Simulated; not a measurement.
An input:

```yaml
crystal:
  lattice:
    - [2.6446980186, 0.0, 0.0]
    - [-1.3223490093, 2.2903756695, 0.0]
    - [0.0, 0.0, 4.2712892804]
  atoms:
    - { symbol: Re, position: [0.3333333333, 0.6666666667, 0.25] }
    - { symbol: Re, position: [0.6666666667, 0.3333333333, 0.75] }
hamiltonian:
  xc: r2scan
  pseudopotentials:
    kind: paw
    paw:
      Re: "pseudopotentials/Re.paw"
basis:
  ecutwfc: 500
  fft_grid_basis: typed
kpoints:
  mp_grid: { grid: [21, 21, 12], shift: [0, 0, 0] }
magnetization:
  spin_polarized: false
scf:
  occupations: { method: fermi_dirac, width: 0.1 }
output:
  stress: true
```

and its output:

```
Engine: dft, x86_64-unknown-linux-gnu
Pseudopotentials: kind: paw
Pseudopotential: Re, paw, valence charge 15, recommended cutoff 500 eV (meta_gga) 
Functional definition: r2SCAN
  parameter k0 = 0.174
  parameter k1 = 0.065
  parameter a1 = 4.9479
  exchange = r2scan_x(k0 = k0, k1 = k1, a1 = a1)
  correlation = r2scan_c
Crystal: 2 atoms, lattice volume = 25.873 Å³
Basis set: ecut = 500 eV, 663 PW (Γ), exchange–correlation on 80×80×128 points (64 copies of the dense FFT grid, shifted against one another)
Bands: 19, of which v1, the nominal top of the filled ones, is band 15 counted from 1 (14 counted from 0)
Symmetry: 24 space group operations
Space group: P63/mmc (ITA 194), of the structure as read, at distance tolerance 3.0e-5 Å
k-points: 336 of 5292
Non-local potential: Re, projectors of the file, l = 0: 3, l = 1: 2, l = 2: 2, l = 3: 1
PAW form: soft (Blöchl's): semilocal exchange-correlation on the pseudo side does not see the compensation charge
PAW frozen core: Re, regenerated for the run's functional (the file was generated under x = pbe(κ = 0.804, μ = 0.2195149727645171), c = pbe(β = 0.06672455060314922))
PAW one-centre angular grid: Re, 590 points (default); XC on 160 Gauss nodes
Initial density: superposition of atomic densities (neutral atoms: chi_scale 0, normalization atom), corrected by the library's trained network
Initial wavefunctions: pseudopotential atomic-orbital guess
Functional: x = r2scan, c = r2scan; τ floored in thin density (d = 2e-4 eV/Å³)
SCF iter   1: F=—  HF=-21760.937496 eV  |F-HF|=—  |Δ(HF+E_count)|=         —  Δρ=1.02e-2  dr2=1.20e-2  dr2_τ=2.60e-1  ethr=1.77e-3  ⟨swp⟩=5.4  Hψ=31395  notcnv=0
SCF iter   2: F=—  HF=-21761.003781 eV  |F-HF|=—  |Δ(HF+E_count)|=   6.63e-2  Δρ=6.17e-3  dr2=4.05e-3  dr2_τ=5.11e-4  ethr=4.00e-5  ⟨swp⟩=2.0  Hψ=12190  notcnv=0
SCF iter   3: F=—  HF=-21761.006732 eV  |F-HF|=—  |Δ(HF+E_count)|=   2.95e-3  Δρ=6.02e-4  dr2=5.35e-5  dr2_τ=2.22e-5  ethr=1.35e-5  ⟨swp⟩=3.0  Hψ=11611  notcnv=0
SCF iter   4: F=—  HF=-21761.006767 eV  |F-HF|=—  |Δ(HF+E_count)|=   3.48e-5  Δρ=1.83e-4  dr2=2.12e-6  dr2_τ=1.07e-6  ethr=1.78e-7  ⟨swp⟩=2.0  Hψ=10624  notcnv=0
SCF iter   5: F=—  HF=-21761.006772 eV  |F-HF|=—  |Δ(HF+E_count)|=   4.66e-6  Δρ=2.79e-5  dr2=1.54e-7  dr2_τ=7.37e-8  ethr=7.06e-9  ⟨swp⟩=3.0  Hψ=11839  notcnv=0
SCF iter   6: F=-21761.006771 eV  HF=-21761.006771 eV  |F-HF|=2.86e-9  |Δ(HF+E_count)|=   3.46e-8  Δρ=5.17e-6  dr2=2.22e-9  dr2_τ=1.69e-9  ethr=3.33e-10  ⟨swp⟩=4.2  Hψ=20493  notcnv=0
SCF 1 converged in 6 iterations: F = -21761.006771 eV  dr2 = 2.22e-9
SCF converged after 6 iterations
Free energy (F): -21761.006771 eV
Harris-Foulkes:  -21761.006771 eV  (|F-HF|=2.86e-9)
Internal energy: -21760.962663 eV  (E = F + TS)
E sigma→0 (E₀):  -21760.984717 eV
Entropy (-TS):   -0.044108 eV (-22.054 meV/atom)
Fermi energy:    27.611006 eV
--- Per-component energies (eV) ---
  E_band       = -66.272010
  E_kinetic    = 1102.956958
  E_local      = -1303.694303  (includes V_loc(G=0)·N_el)
  E_nonlocal   = 98.590510
  E_hartree    = 488.089539
  E_xc         = -780.296938
  E_vxc        = -690.583889  (∫ρ·V_xc dr)
  E_paw        = -17379.611936  (= ΣΔE_a)
  E_vpaw       = -285.803167  (= ΣTr[D̂ρ^β])
  E_aug_tail   = -0.000072  (compensation charges beyond the density's cutoff)
  E_vtau       = 36.084141  (kinetic-family band-sum trace: ∫τ·v_τ [+ j·A + Jᵃ·Aᵃ] dr)
  E_ewald      = -3986.054681
  E_core_change = -0.941741  (= ΣΔE_core)
  E_smearing   = -0.044108  (= −TS)
  E_closure    = 0.000000  (closes the sum)
  Σ components = -21761.006771   (vs F -21761.006771, Δ=0.00e0)
--- Stress (GPa, compression-positive) ---
       65.296794      -0.000000       0.000000
       -0.000000      65.296794       0.000000
        0.000000       0.000000      65.613551
  P = ⅓ Tr σ = 65.4024 GPa (654.024 kbar)
```

The r2SCAN equation of state behind this (2 atoms in its input) needed 17 s on one thread (processor not recorded). The program was a development build.
